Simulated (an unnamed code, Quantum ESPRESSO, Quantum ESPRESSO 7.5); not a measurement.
# Cl-SiC-Cl chair, 1 layer in a field-effect set-up

How rigid are the bands of Cl-SiC-Cl chair, 1 layer under field-effect doping?

Method: plane-wave DFT, PBE, GBRV ultrasoft pseudopotentials (geometry by the unnamed code with PAW datasets; geometry under PBE), in Quantum ESPRESSO 7.5.

## 1. Set-up

The cell holds 4 atoms: 2 Cl, 1 C and 1 Si. Its edges and angles: a = 3.086 Å, b = 3.086 Å, c = 26.533 Å, α = 90.0°, β = 90.0°, γ = 120.0°. Vacuum lies along c.

This sheet is a model structure: its symmetry is held, and its stability is not tested here.

## 2. Geometry from the unnamed code

The geometry comes first, from a plane-wave PAW code, so that the later runs on this slab share one structure.

File input.yaml:

```yaml
crystal:
  lattice:
    - [3.0855, 0.0, 0.0]
    - [-1.54275, 2.6721213834, 0.0]
    - [0.0, 0.0, 26.5333333333]
  atoms:
    - { symbol: Cl, position: [0.6666666667, 0.3333333333, 0.4145728643] }
    - { symbol: C, position: [0.6666666667, 0.3333333333, 0.4816582915] }
    - { symbol: Si, position: [0.3333333333, 0.6666666667, 0.5051507538] }
    - { symbol: Cl, position: [0.3333333333, 0.6666666667, 0.5854271357] }
kpoints:
  mp_grid: { grid: [12, 12, 1] }
hamiltonian:
  xc: pbe
scf:
  occupations: { method: fermi_dirac, width: 0.05 }
  convergence: { dr2_threshold: 1.0e-08 }
efield:
  axis: 3
  dipole_correction: true
  ramp_position: 0.97
  ramp_width: 0.04
relax:
  f_tol: 0.01
  cell: { fix: [c, alpha, beta] }
output:
  write_potential: true
  write_density: true
  volumetric_format: npy
```

On the command line:

```console
$ dft run input.yaml --threads 4 --pin off --max-ram 8192MiB --backend cpu --events-out ev --progress --plain --runs-dir out
```

Numbers of over 12 decimals in the logs are rounded to 6 here.

What it wrote:

```text
Warning: relax.cell: scf.convergence.dr2_threshold = 1e-8 eV is looser than the 4e-10 eV advised for a relaxation that steers and ends on the stress (1e-10 eV for each atom of the cell: 4). What an SCF threshold leaves in a stress goes as its square root, and in the free energy as the threshold itself, and one threshold admits the most on a small cell: [figures from the program's tests cut] Set scf.convergence.dr2_threshold to 4e-10 eV or tighter. The threshold is an SCF's pass mark: one that does not reach it within its budget of iterations ends unconverged, or closes short of it on a stop that the run arms, and scf.convergence.dr2_threshold's page says what that costs each kind of run
Engine: dft, aarch64-unknown-linux-gnu
Pseudopotentials: kind: paw
Pseudopotential: Cl, paw, valence charge 7, recommended cutoff 420 eV (normal), Cl.paw
Pseudopotential: C, paw, valence charge 4, recommended cutoff 420 eV (normal), C.paw
Pseudopotential: Si, paw, valence charge 4, recommended cutoff 420 eV (normal), Si.paw
Functional definition: PBE
  parameter kappa = 0.804
  parameter beta = 0.066725
  exchange = pbe_x(kappa = kappa, mu = beta*pi^2/3)
  correlation = pbe_c(beta = beta)
Crystal: 4 atoms, lattice volume = 218.763 Å³
Basis set: ecut = 420 eV, 4241 PW (Γ), exchange–correlation on 48×48×360 points (8 copies of the dense FFT grid, shifted against one another)
Bands: 15, of which v1, the nominal top of the filled ones, is band 11 counted from 1 (10 counted from 0)
Symmetry: 6 space group operations
Space group: P3m1 (ITA 156), of the structure as read, at distance tolerance 6.0e-5 Å
k-points: 19 of 144 (time reversal used)
Non-local potential: Cl, projectors of the file, l = 0: 2, l = 1: 2, l = 2: 2
Non-local potential: C, projectors of the file, l = 0: 2, l = 1: 2, l = 2: 1
Non-local potential: Si, projectors of the file, l = 0: 2, l = 1: 2, l = 2: 2
PAW form: soft (Blöchl's): semilocal exchange-correlation on the pseudo side does not see the compensation charge
PAW one-centre angular grid: Cl, 110 points (default); XC on 64 Gauss nodes
PAW one-centre angular grid: C, 110 points (default); XC on 64 Gauss nodes
PAW one-centre angular grid: Si, 110 points (default); XC on 64 Gauss nodes
Initial density: superposition of atomic densities (neutral atoms: chi_scale 0, normalization atom), corrected by the library's trained network
Initial wavefunctions: pseudopotential atomic-orbital guess
Functional: x = pbe(κ = 0.804, μ = 0.219515), c = pbe(β = 0.066725)
SCF iter   1: F=—  HF=-3046.342882 eV  |F-HF|=—  |Δ(HF+E_count)|=         —  Δρ=2.42e-3  dr2=7.62e-2  ethr=1.77e-3  p=-0.036 e·Å  D=-2.99e-2 V/Å  ΔV_dip=0.79 eV  dr2_dipole=1.14e-2  V_vac-E_F(+/−)=4.94/4.14 eV  ⟨swp⟩=9.8  Hψ=2334  notcnv=0
efield: sawtooth ramp at fractional position 0.9700 (set: `efield.ramp_position`, or a place that a band, a saddle search or an elastic batch's reference lends), width 0.0400; the density the first Hamiltonian is built on has a dipole p = -0.036 e·Å; the dipole correction subtracts the counter field D = -2.99e-2 V/Å, which shifts the + side's vacuum level by +0.79 eV against the − side's; the planar-averaged density in the ramp window peaks in size at 1.5e-6 e/Å³
preconditioner: auto → none  [insulator: Δε(μ)=1.732 eV  Ē_g=11.565 eV  σ=0.050 eV  W_gap=1.00  n_scr=14 (ndim 8)  ℏωp=11.8 eV  f_vac=0.690  D(μ)=0.00/eV (n_scr^D=0)  ε∞_Penn≈2.0]
SCF iter   2: F=—  HF=-3046.393896 eV  |F-HF|=—  |Δ(HF+E_count)|=   5.10e-2  Δρ=4.84e-3  dr2=3.72e-1  ethr=3.46e-4  p=0.047 e·Å  D=3.87e-2 V/Å  ΔV_dip=-1.03 eV  dr2_dipole=1.05e-1  V_vac-E_F(+/−)=3.47/4.49 eV  ⟨swp⟩=4.5  Hψ=776  notcnv=0  recentre
SCF iter   3: F=—  HF=-3046.330239 eV  |F-HF|=—  |Δ(HF+E_count)|=   6.37e-2  Δρ=1.26e-3  dr2=9.48e-3  ethr=3.46e-4  p=-0.027 e·Å  D=-2.20e-2 V/Å  ΔV_dip=0.58 eV  dr2_dipole=7.60e-4  V_vac-E_F(+/−)=4.65/4.07 eV  ⟨swp⟩=3.9  Hψ=657  notcnv=0
SCF iter   4: F=—  HF=-3046.329775 eV  |F-HF|=—  |Δ(HF+E_count)|=   4.65e-4  Δρ=4.49e-4  dr2=1.02e-3  ethr=4.31e-5  p=-0.028 e·Å  D=-2.28e-2 V/Å  ΔV_dip=0.60 eV  dr2_dipole=8.78e-6  V_vac-E_F(+/−)=4.47/3.86 eV  ⟨swp⟩=2.6  Hψ=619  notcnv=0
SCF iter   5: F=—  HF=-3046.329875 eV  |F-HF|=—  |Δ(HF+E_count)|=   1.01e-4  Δρ=2.72e-4  dr2=2.89e-4  ethr=4.62e-6  p=-0.029 e·Å  D=-2.44e-2 V/Å  ΔV_dip=0.65 eV  dr2_dipole=3.92e-7  V_vac-E_F(+/−)=4.51/3.86 eV  ⟨swp⟩=2.2  Hψ=446  notcnv=0
SCF iter   6: F=—  HF=-3046.329916 eV  |F-HF|=—  |Δ(HF+E_count)|=   4.06e-5  Δρ=1.13e-4  dr2=1.89e-5  ethr=1.31e-6  p=-0.030 e·Å  D=-2.49e-2 V/Å  ΔV_dip=0.66 eV  dr2_dipole=2.71e-7  V_vac-E_F(+/−)=4.49/3.83 eV  ⟨swp⟩=2.2  Hψ=419  notcnv=0
SCF iter   7: F=—  HF=-3046.330009 eV  |F-HF|=—  |Δ(HF+E_count)|=   9.25e-5  Δρ=3.97e-5  dr2=3.33e-6  ethr=8.58e-8  p=-0.031 e·Å  D=-2.53e-2 V/Å  ΔV_dip=0.67 eV  dr2_dipole=4.61e-8  V_vac-E_F(+/−)=4.50/3.82 eV  ⟨swp⟩=2.2  Hψ=498  notcnv=0
SCF iter   8: F=—  HF=-3046.330023 eV  |F-HF|=—  |Δ(HF+E_count)|=   1.47e-5  Δρ=9.51e-6  dr2=1.15e-7  ethr=1.51e-8  p=-0.031 e·Å  D=-2.55e-2 V/Å  ΔV_dip=0.68 eV  dr2_dipole=3.02e-10  V_vac-E_F(+/−)=4.50/3.82 eV  ⟨swp⟩=2.3  Hψ=463  notcnv=0
SCF iter   9: F=-3046.330024 eV  HF=-3046.330024 eV  |F-HF|=5.58e-9  |Δ(HF+E_count)|=   3.44e-7  Δρ=2.12e-6  dr2=5.03e-9  ethr=4.55e-11  p=-0.031 e·Å  D=-2.55e-2 V/Å  ΔV_dip=0.68 eV  dr2_dipole=5.13e-12  V_vac-E_F(+/−)=4.50/3.82 eV  ⟨swp⟩=8.6  Hψ=2326  notcnv=0
SCF 1 converged in 9 iterations: F = -3046.330024 eV  dr2 = 5.03e-9
  greatest PAW one-centre occupation: 0.913 electrons in one spin orbital (limit 2), on the Cl atom at site 3 (counted from 0), in its partial waves of l = 0
relax step   1: F+E_penalty+E_count = -3046.33002352 eV  Δ(F+E_penalty+E_count) = +0.000e0 eV  max|allowed force component| = 1.577e0 eV/Å  Δτ_max = 0.0000 Å  P = +2.578 GPa  Ω = 218.763 Å³  fix = [c, alpha, beta]  reactions: c -1.948 GPa  (9 SCF iters, accepted)
Crystal: 4 atoms, lattice volume = 240.541 Å³
Basis set: ecut = 420 eV, 4829 PW (Γ), exchange–correlation on 48×48×360 points (8 copies of the dense FFT grid, shifted against one another)
Initial density: handed on by an earlier stage of this run
Initial wavefunctions: those handed on with the density
iter 1 solved again at ethr=1.46e-3 eV; its pass at ethr=3.10e-3 eV (dr2=3.22e-1 eV) is discarded
SCF iter   1: F=—  HF=-3046.815648 eV  |F-HF|=—  |Δ(HF+E_count)|=         —  Δρ=1.06e-2  dr2=3.20e-1  ethr=1.46e-3  p=-0.034 e·Å  D=-2.55e-2 V/Å  ΔV_dip=0.68 eV  dr2_dipole=1.43e-5  V_vac-E_F(+/−)=4.34/3.67 eV  ⟨swp⟩=1.0  Hψ=2431  notcnv=0
[...]
relax step   7: F+E_penalty+E_count = -3046.80868332 eV  Δ(F+E_penalty+E_count) = -9.969e-3 eV  max|allowed force component| = 3.072e-3 eV/Å  Δτ_max = 0.0000 Å  P = +0.046 GPa  Ω = 246.055 Å³  fix = [c, alpha, beta]  reactions: c -0.006 GPa  stress off target by 7.21e-2 GPa on what of the cell is left free  SCF on the basis re-selected at this cell (its energy is not comparable with the rows above)  (6 SCF iters)
[...]
relax step   8: F+E_penalty+E_count = -3046.80872669 eV  Δ(F+E_penalty+E_count) = -4.337e-5 eV  max|allowed force component| = 2.877e-3 eV/Å  Δτ_max = 0.0003 Å  P = +0.003 GPa  Ω = 246.587 Å³  energy of the carried Pulay correction = -8.381e-5 eV  fix = [c, alpha, beta]  reactions: c -0.000 GPa  (7 SCF iters, accepted)
iter 1 solved again at ethr=1.47e-6 eV; its pass at ethr=3.10e-3 eV (dr2=3.24e-4 eV) is discarded
SCF iter   1: F=—  HF=-3046.808745 eV  |F-HF|=—  |Δ(HF+E_count)|=         —  Δρ=5.32e-6  dr2=2.22e-8  ethr=1.47e-6  p=-0.008 e·Å  D=-6.19e-3 V/Å  ΔV_dip=0.16 eV  dr2_dipole=3.88e-10  V_vac-E_F(+/−)=4.53/4.36 eV  ⟨swp⟩=3.0  Hψ=3125  notcnv=0
efield: sawtooth ramp at fractional position 0.9700 (set: `efield.ramp_position`, or a place that a band, a saddle search or an elastic batch's reference lends), width 0.0400; the density the first Hamiltonian is built on has a dipole p = -0.008 e·Å; the dipole correction subtracts the counter field D = -6.19e-3 V/Å, which shifts the + side's vacuum level by +0.16 eV against the − side's; the planar-averaged density in the ramp window peaks in size at 4.5e-8 e/Å³
eigensolver tolerance schedule: the retry pair's looser diagonalisation over-reported the residual by 14616.60 of it (diagonalisation noise at an unbounded share of the residual, at the tolerance the schedule requests for it); recorded, not acted on — ethr = c·dr2/N_el stays at c = 1.0e-1
preconditioner: auto → none  [insulator: Δε(μ)=2.235 eV  Ē_g=11.356 eV  σ=0.050 eV  W_gap=1.00  n_scr=14 (ndim 8)  ℏωp=11.1 eV  f_vac=0.700  D(μ)=0.00/eV (n_scr^D=0)  ε∞_Penn≈2.0]
SCF iter   2: F=—  HF=-3046.808813 eV  |F-HF|=—  |Δ(HF+E_count)|=   6.85e-5  Δρ=3.63e-6  dr2=6.50e-8  ethr=1.01e-10  p=-0.008 e·Å  D=-6.18e-3 V/Å  ΔV_dip=0.16 eV  dr2_dipole=3.99e-9  V_vac-E_F(+/−)=4.53/4.36 eV  ⟨swp⟩=4.2  Hψ=835  notcnv=0
iter 3 met the thresholds in force, and the SCF goes on: an eigenvalue changes by 33.28 meV, over its tolerance of 3.16 meV (output.eigenvalues, Limitations)
SCF iter   3: F=-3046.808821 eV  HF=-3046.808815 eV  |F-HF|=5.66e-6  |Δ(HF+E_count)|=   1.92e-6  Δρ=2.18e-6  dr2=4.67e-9  ethr=4.55e-11  p=-0.008 e·Å  D=-6.19e-3 V/Å  ΔV_dip=0.16 eV  dr2_dipole=2.13e-10  V_vac-E_F(+/−)=4.53/4.36 eV  ⟨swp⟩=10.9  Hψ=2403  notcnv=0
iter 4 met the thresholds in force, and the SCF goes on: an eigenvalue changes by 20.41 meV, over its tolerance of 3.16 meV (output.eigenvalues, Limitations)
SCF iter   4: F=-3046.808821 eV  HF=-3046.808818 eV  |F-HF|=2.30e-6  |Δ(HF+E_count)|=   3.35e-6  Δρ=1.27e-6  dr2=7.73e-9  ethr=2.12e-11  p=-0.008 e·Å  D=-6.18e-3 V/Å  ΔV_dip=0.16 eV  dr2_dipole=1.92e-9  V_vac-E_F(+/−)=4.53/4.36 eV  ⟨swp⟩=7.5  Hψ=2085  notcnv=0
Mixer restart at iter 4: flushing history
SCF iter   5: F=-3046.808821 eV  HF=-3046.808821 eV  |F-HF|=2.61e-7  |Δ(HF+E_count)|=   2.35e-6  Δρ=3.42e-6  dr2=2.14e-7  ethr=2.12e-11  p=-0.008 e·Å  D=-6.23e-3 V/Å  ΔV_dip=0.17 eV  dr2_dipole=5.62e-8  V_vac-E_F(+/−)=4.53/4.36 eV  ⟨swp⟩=3.7  Hψ=683  notcnv=0  κ⁻¹=1.0e0(r=1)
SCF iter   6: F=-3046.808821 eV  HF=-3046.808821 eV  |F-HF|=3.91e-11  |Δ(HF+E_count)|=   4.06e-8  Δρ=8.47e-8  dr2=5.15e-11  ethr=2.12e-11  p=-0.008 e·Å  D=-6.19e-3 V/Å  ΔV_dip=0.16 eV  dr2_dipole=6.69e-12  V_vac-E_F(+/−)=4.53/4.36 eV  ⟨swp⟩=7.4  Hψ=2148  notcnv=0
SCF 9 converged in 6 iterations: F = -3046.808821 eV  dr2 = 5.15e-11
relax step   9: F+E_penalty+E_count = -3046.80882078 eV  Δ(F+E_penalty+E_count) = -9.409e-5 eV  max|allowed force component| = 2.876e-3 eV/Å  Δτ_max = 0.0000 Å  P = +0.004 GPa  Ω = 246.587 Å³  fix = [c, alpha, beta]  reactions: c -0.000 GPa  stress off target by 5.34e-3 GPa on what of the cell is left free  SCF on the basis re-selected at this cell (its energy is not comparable with the rows above)  (6 SCF iters)
basis re-selected at this cell: Δ(F+E_penalty+E_count) = -9.409e-5 eV, ΔP = +0.000 GPa vs the last step (what re-selecting the basis moved, of the pressure what is left beyond the Pulay correction that the steps carried, after the strain that the cell walked since its last selection, with what the two solves' SCF thresholds leave and, on support functions, any second-order correction that the steps lacked; it is no m [...]
SCF converged after 6 iterations
an eigenvalue changed by more than its tolerance at an iteration that met the thresholds in force, so the SCF went on 2 times, its first undamped step at iteration 4: the last check found none over its tolerance
Free energy (F): -3046.808821 eV
Harris-Foulkes:  -3046.808821 eV  (|F-HF|=3.91e-11)
Internal energy: -3046.808821 eV  (E = F + TS)
E sigma→0 (E₀):  -3046.808821 eV
Fermi energy:    -1.380086 eV
Dipole field:    D = -0.006192 V/Å  (p = -0.008437 e·Å, saw-weighted, corrected)
Work function:   Φ+ = 4.5258 eV   Φ− = 4.3615 eV
Levels:          The Fermi level and band energies are counted from a zero that moves with the ramp; work functions are not
--- Per-component energies (eV) ---
  E_band       = -202.551126
  E_kinetic    = 452.605169
  E_local      = -12578.156625  (includes V_loc(G=0)·N_el)
  E_nonlocal   = 108.121593
  E_hartree    = 6083.536016
  E_xc         = -317.353796
  E_vxc        = -350.257612  (∫ρ·V_xc dr)
  E_paw        = -1929.797071  (= ΣΔE_a)
  E_vpaw       = -1.962486  (= ΣTr[D̂ρ^β])
  E_aug_tail   = 0.000194  (compensation charges beyond the density's cutoff)
  E_efield     = 0.000026  (sawtooth field / dipole correction)
  E_vefield    = 0.026232  (∫n·V_field dr)
  E_ewald      = 5134.235674
  E_smearing   = -0.000000  (= −TS)
  E_closure    = 0.000000  (closes the sum)
  Σ components = -3046.808821   (vs F -3046.808821, Δ=0.00e0)
--- Forces (eV/Å), atoms counted from 1 ---
  atom   1  Cl    -0.00000000     0.00000000     0.00127961
  atom   2  C     -0.00000000    -0.00000000    -0.00287551
  atom   3  Si     0.00000000     0.00000000     0.00086759
  atom   4  Cl    -0.00000000    -0.00000000     0.00072918
  max |Σ_I F_I| component: 8.63e-7 eV/Å
--- Stress (GPa, compression-positive) ---
        0.005340       0.000000      -0.000000
        0.000000       0.005340      -0.000000
       -0.000000      -0.000000      -0.000159
  P = ⅓ Tr σ = 0.0035 GPa (0.035 kbar)
--- Band table (eV; the first three rows and the last of 19) ---
  k-point 0: bands = [... 7 lower, -3.8016, -3.8016, -2.5231, -2.5231, -0.2885, 0.5676, 2.5121, 3.0127]
  k-point 1: bands = [... 7 lower, -4.0661, -3.8529, -2.8346, -2.5850, -0.0542, 0.8320, 2.5684, 2.8975]
  k-point 2: bands = [... 7 lower, -4.6997, -3.9913, -3.5672, -2.7440, 0.2602, 1.2118, 2.7005, 3.0274]
  k-point 18: bands = [... 7 lower, -6.2867, -5.7003, -5.0437, -4.9323, 1.4591, 2.5717, 2.9293, 4.3931]
--- Relaxed structure (7 steps of the walk, 7 accepted, 2 SCFs on fresh bases) ---
  F+E_penalty+E_count = -3046.80882078 eV   max|allowed force component| = 2.876e-3 eV/Å   (the final SCF, on the basis selected at the relaxed cell)
  cell:  # Å, volume = 246.5873 Å³
    - [3.275851, 0, 0]
    - [-1.637926, 2.836970, 0]
    - [0, 0, 26.5333333333]
  atoms:
    - { symbol: Cl, position: [0.666667, 0.333333, 0.415211] }
    - { symbol: C, position: [0.666667, 0.333333, 0.484395] }
    - { symbol: Si, position: [0.333333, 0.666667, 0.505040] }
    - { symbol: Cl, position: [0.333333, 0.666667, 0.582162] }
```

Wall time 15 s (4 threads of Arm Neoverse V2, shared host); peak memory 0.57 GiB.

Relaxation path:

```tsv
step	energy less that of the first step (eV)	largest force component (eV/Å)	pressure (GPa)	volume (Å³)
1	0.0000	1.5771	2.58	218.76
2	-0.3925	1.3478	1.23	240.54
3	-0.4644	0.2208	0.36	243.74
4	-0.4686	0.0197	0.05	245.54
5	-0.4686	0.0658	0.01	245.84
6	-0.4687	0.0031	-0.01	246.06
7*	-0.4787	0.0031	0.05	246.06
8	-0.4787	0.0029	0.00	246.59
9*	-0.4788	0.0029	0.00	246.59
```

Relaxation steps marked * repeat the geometry before them on a plane-wave basis chosen anew for their cell, so energy and pressure can jump there.

```tsv
cell as run	before	after	change
a (Å)	3.086	3.276	+6.2 %
b (Å)	3.086	3.276	+6.2 %
```

The atoms that moved most (Å, along periodic axes as changes of fractional coordinates times the final cell, across vacuum about the mean position):

```tsv
atom	dx	dy	dz	length
Cl4	0.000	0.000	-0.087	0.087
C2	0.000	0.000	0.073	0.073
Cl1	0.000	0.000	0.017	0.017
```

Final coordinates:

```xyz
4
Lattice="3.2759 0.0000 0.0000 -1.6379 2.8370 0.0000 0.0000 0.0000 26.5333" Properties=species:S:1:pos:R:3
Cl    1.6379    0.9457   11.0169
C     1.6379    0.9457   12.8526
Si    0.0000    1.8913   13.4004
Cl    0.0000    1.8913   15.4467
```

Numbers from this step:

- free energy: -3046.8088 eV
- Fermi energy: -1.380 eV
- gap by band count: 2.235 eV
- symmetry operations: 6
- dipole along the normal: -0.008437 e·Å
- vacuum level at the upper face over a Fermi level inside the gap: 4.526 eV
- vacuum level at the lower face over a Fermi level inside the gap: 4.361 eV

(Part 1 of 7 ends here.)

[Logs are printed without paths, hosts, clocks, repeated set-up lines and the standing remarks that a program may print on its own settings, such as how far it seeks lower states.]

[Hosts, paths, dates, database ids (printed as entryN), source tags and the programs' standing remarks are cut or masked in the printed files.]

[Maps of the electrostatic potential energy from the unnamed code leave out the sawtooth potential of an applied field or a dipole correction, so their vacuum need not be flat; planar profiles and work functions include it.]
